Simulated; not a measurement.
Here are 3 structures of CdCSb2, each relaxed with r2SCAN. No spin polarisation and no zero-point or thermal terms; whether a cell exists isn't addressed.

- P3m1 ordering on wurtzite (4 atoms): the symmetry is P3m1 (No. 156, trigonal); conventional cell a = 3.884 Å, c = 7.383 Å, 24.11 Å³ an atom. Cd is surrounded by 4 Sb at 2.79–2.82 Å and 6 Cd at 3.88 Å; C is surrounded by 4 Sb at 2.18–2.35 Å; Sb is surrounded by 3 C at 2.35 Å and 1 Cd at 2.79 Å; Sb is surrounded by 1 C at 2.18 Å and 3 Cd at 2.82 Å.
- P-4m2 ordering on zincblende (4 atoms): space group P-4m2 (No. 115), tetragonal; a = 3.833 Å, c = 6.604 Å in the conventional setting, 24.26 Å³ an atom. Cd has 4 Sb at 2.81 Å and 4 Cd at 3.83 Å; Sb has 2 C at 2.29 Å and 2 Cd at 2.81 Å; C has 4 Sb at 2.29 Å.
- I-42d ordering on zincblende (8 atoms): the symmetry is I-42d (No. 122, tetragonal); conventional cell a = 6.089 Å, c = 10.245 Å, 23.74 Å³ an atom. Cd has 4 Sb at 2.81 Å; Sb has 2 C at 2.25 Å and 2 Cd at 2.81 Å; C has 4 Sb at 2.25 Å.

(1) Order them by r2SCAN energy an atom, lowest first.
A. P3m1 ordering on wurtzite (4 atoms)
B. P-4m2 ordering on zincblende (4 atoms)
C. I-42d ordering on zincblende (8 atoms)

(2) Does the order change among the functionals that relaxed these cells?

(3) What gaps does r2SCAN give on these cells?

(4) What gaps does PBE give on these cells?

## Answers

(1) C (0 meV/atom), B (140 meV/atom), A (231 meV/atom).

(2) Not for the lowest cell. PBE agrees on the lowest cell. PBE: P3m1 ordering on wurtzite (4 atoms) 183, P-4m2 ordering on zincblende (4 atoms) 112, I-42d ordering on zincblende (8 atoms) 0 meV an atom.

(3) P3m1 ordering on wurtzite (4 atoms): none (overlap 1.95); P-4m2 ordering on zincblende (4 atoms): none (overlap 0.94); I-42d ordering on zincblende (8 atoms): 0.04 i (S₀–Γ (0.90) → Γ) (eV; d direct, i indirect).

(4) P3m1 ordering on wurtzite (4 atoms): none (overlap 1.88); P-4m2 ordering on zincblende (4 atoms): none (overlap 0.90); I-42d ordering on zincblende (8 atoms): 0.04 i (S₀–Γ (0.90) → Γ) (eV; d direct, i indirect).

Spin-orbit coupling is left out, which matters wherever the heavy atoms make up the band edges.

Overlapping bands make a metal at that level, for which these meshes are coarse; small forces, stresses and energy differences are uncertain.

Where an edge lies off the special points, it is a point of the mesh or the k point where a search put PBE's edge or least direct gap, reused for the other functionals, whose own edges may lie a little apart.

Wall-clock times with 4 to 8 atoms in the input: PBE band structure (3 runs), 13 to 29 s each; r2SCAN single point (3 runs), 15 to 28 s each; PBE relaxation (3 runs), 55 to 93 s each; r2SCAN relaxation (3 runs), 60 s to 1.7 min each. They ran on 2 threads of AMD EPYC 7R13 (Zen 3), where recorded. This isn't a like-for-like benchmark. Some hosts were shared with other jobs. The program was a development build.
